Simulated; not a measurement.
Input and command of a plane-wave DFT calculation:

```yaml
crystal:
  lattice:
    - [0.0, 2.8759765549, 2.8759765549]
    - [2.8759765549, 0.0, 2.8759765549]
    - [2.8759765549, 2.8759765549, 0.0]
  atoms:
    - { symbol: Cr, position: [0.5, 0.5, 0.5], spin: 3.0 }
    - { symbol: Cr, position: [0.25, 0.25, 0.25], spin: 3.0 }
    - { symbol: Cr, position: [0.75, 0.75, 0.75], spin: 3.0 }
    - { symbol: B, position: [0.0, 0.0, 0.0] }
basis:
  ecutwfc: 420
kpoints:
  mp_grid: { grid: [6, 6, 6] }
hamiltonian:
  xc: pbe
scf:
  occupations: { method: gaussian, width: 0.1 }
  lower_state_search: "off"
output:
  forces: true
  stress: true
  eigenvalues: true
  populations: true
magnetization:
  spin_polarized: true
```

```bash
dft run input.yaml --threads 1 --pin off --max-ram 2560MiB --backend cpu --events-out ev --progress --plain --runs-dir out
```

Processor: Arm Neoverse V1, 1 thread, on a host shared with other jobs.

Task: Estimate time, memory and problem size.

Result: About 6.3 s on 1 thread of Arm Neoverse V1, on a shared host, peak memory 0.32 GiB. It solves 33 bands at 16 k points (the mesh reduced by the symmetry that the task leaves, which can be less than the crystal's) with about 941 plane waves, in 17 SCF iterations.
